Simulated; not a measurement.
## Cu started on top of a surface atom in phosphorene P, 49 atoms

Method: DFT, PBEsol, PAW, plane waves.

Command:

```sh
dft run in.yaml --threads 7 --pin off --max-ram 13300MiB --runs-dir r --events-out ev --progress --plain
```

The input less its lattice and atoms (starting moments on atoms near the defect: 1 μB in all):

```yaml
kpoints:
  mp_grid: { grid: [1, 1, 1] }
hamiltonian:
  xc: pbesol
magnetization:
  spin_polarized: true
scf:
  occupations: { method: fermi_dirac, width: 0.01 }
relax:
  f_tol: 0.03
  max_steps: 80
  escape_saddle: false
  adjacent_minimum: "off"
output:
  forces: true
  eigenvalues: true
  populations: true
```

Start:

```xyz
49
Lattice="13.1408 0.0000 0.0000 0.0000 13.2981 0.0000 0.0000 0.0000 18.0000" Properties=species:S:1:pos:R:3 pbc="T T T"
P    13.1121    0.3799   10.0914
P     0.0002    4.7964   10.0463
P     0.0100    9.2594   10.0607
P     3.2894    0.3890   10.0438
P     3.3162    4.7950   10.0331
P     3.3126    9.2434   10.0810
P     6.6140    0.3509   10.0441
P     6.5384    4.7996   10.0559
P     6.5809    9.1909   10.0562
P     9.8513    0.3617   10.0712
P     9.8944    4.8356   10.0436
P     9.8818    9.2212   10.0627
P     1.6306    1.8514   10.0339
P     1.6743    6.2904   10.0806
P     1.6326   10.7035   10.0644
P     4.9118    1.8361   10.0223
P     4.9092    6.3008   10.0699
P     4.9150   10.7055   10.0508
P     8.2243    1.8144   10.0390
P     8.2002    6.2518   10.0518
P     8.2365   10.6898   10.0465
P    11.5217    1.8424   10.0708
P    11.4974    6.2957   10.0757
P    11.4843   10.7011   10.0272
P     0.0153    4.0899    7.9357
P     0.0405    8.5186    7.9546
P    13.1307   12.9101    7.9365
P     3.2695    4.0458    7.9518
P     3.2776    8.4973    7.9703
P     3.2402   12.9038    7.9603
P     6.5602    4.0980    7.9759
P     6.5283    8.5153    7.9515
P     6.5589   12.9240    7.9502
P     9.8840    4.0955    7.9230
P     9.8410    8.5119    7.9493
P     9.8801   12.9686    7.9665
P     1.6538    2.5841    7.9858
P     1.6276    7.0185    7.9346
P     1.6572   11.4732    7.9600
P     4.9415    2.5482    7.9217
P     4.9304    7.0408    7.9683
P     4.9453   11.4707    7.9430
P     8.2028    2.5716    7.9247
P     8.2195    6.9993    7.9401
P     8.2195   11.4394    7.8953
P    11.4861    2.5999    7.9195
P    11.4869    7.0390    7.9248
P    11.4819   11.4342    7.9469
Cu    4.9012    6.2748   12.4542
```

Steps:

```csv
step,energy less the first (eV),largest force component (eV/Å)
start,0.000,1.165
1,-0.438,1.034
2,-0.577,0.488
3,-0.613,0.095
4,-0.646,0.268
5,-0.695,0.308
6,-0.771,0.378
7,-0.885,0.483
8,-1.050,0.631
9,-1.268,0.777
10,-1.520,0.760
11,-1.704,0.427
12,-1.827,0.304
13,-1.928,0.279
14,-1.997,0.149
15,-2.020,0.056
16,-2.027,0.030
17,-2.027,0.058
18,-2.028,0.007
```

A structure on the way, about -0.58 eV from the start:

```xyz
49
Lattice="13.1408 0.0000 0.0000 0.0000 13.2981 0.0000 0.0000 0.0000 18.0000" Properties=species:S:1:pos:R:3 pbc="T T T"
P     0.0070    0.3800   10.0614
P     0.0032    4.8020   10.0761
P    13.1384    9.2150   10.0681
P     3.2922    0.3870   10.0794
P     3.2752    4.7741   10.0847
P     3.2921    9.2054   10.0597
P     6.5727    0.3819   10.0774
P     6.5894    4.7768   10.0743
P     6.5693    9.2097   10.0524
P     9.8495    0.3690   10.0574
P     9.8500    4.8138   10.0516
P     9.8492    9.2280   10.0618
P     1.6459    1.8707   10.0828
P     1.6517    6.2866   10.1035
P     1.6491   10.6951   10.0902
P     4.9370    1.8725   10.0646
P     4.9280    6.2337    9.9818
P     4.9320   10.6959   10.0878
P     8.2150    1.8652   10.0401
P     8.2050    6.3079   10.0706
P     8.2033   10.7073   10.0555
P    11.4937    1.8500   10.0447
P    11.5046    6.2916   10.0596
P    11.4981   10.7078   10.0595
P     0.0023    4.0719    7.9707
P     0.0089    8.4839    7.9662
P     0.0089   12.9324    7.9627
P     3.2910    4.0721    7.9467
P     3.2762    8.5055    7.9300
P     3.2884   12.9418    7.9701
P     6.5711    4.0834    7.9372
P     6.5814    8.5119    7.9235
P     6.5705   12.9460    7.9696
P     9.8521    4.0707    7.9489
P     9.8565    8.4847    7.9609
P     9.8573   12.9384    7.9567
P     1.6447    2.5857    7.9660
P     1.6539    6.9999    7.9834
P     1.6510   11.4492    7.9866
P     4.9373    2.5903    7.9428
P     4.9263    7.0576    7.8585
P     4.9311   11.4577    7.9781
P     8.2111    2.5953    7.9243
P     8.2059    7.0077    7.9506
P     8.2098   11.4609    7.9533
P    11.4968    2.5850    7.9449
P    11.5082    7.0083    7.9537
P    11.5030   11.4539    7.9591
Cu    4.8837    6.2573   12.0779
```

End:

```xyz
49
Lattice="13.1408 0.0000 0.0000 0.0000 13.2981 0.0000 0.0000 0.0000 18.0000" Properties=species:S:1:pos:R:3 pbc="T T T"
P     0.0307    0.3445   10.1055
P     0.0284    4.8012   10.1551
P     0.0570    9.1822   10.0848
P     3.3203    0.3419   10.1156
P     3.3195    4.6114    9.9484
P     3.3194    9.3422    9.9540
P     6.6093    0.3444   10.1058
P     6.6118    4.8019   10.1549
P     6.5822    9.1827   10.0854
P     9.8899    0.3487   10.1388
P     9.8911    4.8240   10.1353
P     9.8898    9.1771   10.0905
P     1.6776    1.8223   10.0996
P     1.7708    6.1752    9.9929
P     1.6363   10.7407   10.1030
P     4.9627    1.8225   10.0993
P     4.8683    6.1752    9.9935
P     5.0025   10.7407   10.1024
P     8.2456    1.8339   10.1363
P     8.2433    6.3087   10.1068
P     8.2412   10.6553   10.1167
P    11.5347    1.8336   10.1375
P    11.5386    6.3092   10.1071
P    11.5390   10.6548   10.1172
P     0.0526    4.0515    8.0265
P     0.0432    8.4806    7.9530
P     0.0083   12.9261    7.9810
P     3.3201    3.9217    7.8300
P     3.3191    8.5027    7.8276
P     3.3196   12.9367    7.9887
P     6.5871    4.0519    8.0264
P     6.5955    8.4802    7.9539
P     6.6315   12.9261    7.9812
P     9.8904    4.0785    8.0284
P     9.8900    8.4711    7.9700
P     9.8908   12.8977    8.0306
P     1.6287    2.4939    7.9592
P     1.6871    7.0054    7.8802
P     1.6672   11.4631    7.9723
P     5.0114    2.4938    7.9587
P     4.9513    7.0054    7.8811
P     4.9723   11.4631    7.9718
P     8.2488    2.5935    8.0299
P     8.2375    6.9899    7.9752
P     8.2475   11.4159    8.0089
P    11.5317    2.5935    8.0312
P    11.5425    6.9899    7.9753
P    11.5336   11.4155    8.0094
Cu    3.3198    7.4562   11.0304
```

Self-consistency was reached.

Time: 7.1 min of wall time on 7 threads of a Neoverse-V2 processor, on a host shared with other runs; peak host memory 3.9 GiB.

Task: How much energy did the relaxation gain, and which atom moved most?

Result: 2.03 eV in 18 steps, from a start with small random displacements (neighbours that lie too close to an added atom are first pushed off); atom 49 (Cu) moved 2.43 Å, the median atom 0.09 Å (drift of the whole cell removed).
